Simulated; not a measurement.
# LiTaF6 (P312) at 4 levels of theory

One geometry, relaxed with PBE; plane waves with PAW potentials, scalar-relativistic unless the row names spin-orbit coupling. No spin polarisation but for the spin–orbit row. Gaps are the least over mesh and band path; pressure is positive in compression.

Space group P312 (No. 149). a = 5.131 Å, b = 5.131 Å, c = 4.796 Å, α = 90.00°, β = 90.00°, γ = 120.00°
| atom | site | symmetry | x | y | z |
| --- | --- | --- | --- | --- | --- |
| Li | 1a | 3.2 | 0.0000 | 0.0000 | 0.0000 |
| Ta | 1f | 3.2 | 0.6667 | 0.3333 | 0.5000 |
| F | 6l | 1 | 0.9534 | 0.6509 | 0.7360 |

```csv
level,cutoff (eV),k mesh,gap (eV),pressure (GPa)
PBE,420,6×6×6,6.33,0.0
```

Question: What comes out on the same cell with r2SCAN, PBE with spin-orbit coupling, PBEsol?

Answer:
| level | cutoff (eV) | k mesh | gap (eV) | pressure (GPa) |
| --- | --- | --- | --- | --- |
| r2SCAN | 500 | 6×6×6 | 6.87 | -4.1 |
| PBE with spin-orbit coupling | 420 | 6×6×6 | 6.19 | -0.1 |
| PBEsol | 420 | 6×6×6 | 6.28 | -3.2 |

Spin-orbit coupling matters for the bands of heavy elements and enters only rows that name it.

The cell was found from a structure generator's guess, not taken from experiment.

Wall times with 8 atoms in the input, where recorded: PBE cell relaxation, 7.5 s; PBEsol single point, 47 s; PBE single point, 48 s; r2SCAN single point, 68 s; PBE single point with spin-orbit coupling, 74 s. They ran on 4 threads of Arm Neoverse V1. This isn't a like-for-like benchmark. The hosts were shared with other jobs. The program was a development build.
